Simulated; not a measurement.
Structures of Ba$_{3}$Co: which is lowest?

Plane-wave DFT with scalar-relativistic PAW potentials, cutoff 420 eV, Γ-centred meshes chosen by cell and gap, Gaussian smearing with energies taken to zero width. Every cell was relaxed (cell and atoms) in a run of its own, within the symmetry of its start. Functional: PBE.

Relaxed structures (starts from databases or built by putting these elements on another compound's sites):
A. Pm-3m, 4 atoms in the computed cell, a = 5.541 Å; sites (symmetry × multiplicity) Ba 4/mm.m × 3, Co m-3m × 1; start: built
B. Fm-3m, 4 atoms in the computed cell, a = 8.542 Å; sites (symmetry × multiplicity) Ba -43m × 8 + m-3m × 4, Co m-3m × 4; start: built

Problem. Rank them by energy. Could pressure change the order?

Solution.
```csv
structure,group,E − E(lowest) (meV/atom),V (Å³/atom),gap on mesh (eV)
A,Pm-3m,0.0,42.53,0.00
B,Fm-3m,20.4,38.95,0.00
```

A is lowest, 20 meV/atom under B. B is denser by 3.58 Å³/atom, so pressure favours it: ΔE/ΔV, with ΔE in eV and 1 eV/Å³ = 160.2 GPa, gives about 0.9 GPa for equal enthalpy if both cells were rigid, a rough figure since the two compress differently. Other structures may lie lower than all of these, and vibrations aren't counted.

Spin-orbit coupling is left out, which matters for the bands of heavy elements. Magnetic cells started from one order each; another order can shift an energy by tens of meV per atom.

Timing: of two timed runs behind this (PBE cell relaxation; inputs of 4 atoms), the shorter needed 1.7 min of wall time and the longer 2.9 min, on one thread of Arm Neoverse V1. Launch command: `dft run input.yaml --threads 1 --pin off --max-ram 2560MiB --backend cpu --events-out ev --progress --plain --runs-dir out`. The hosts were shared, and the program was a development build.
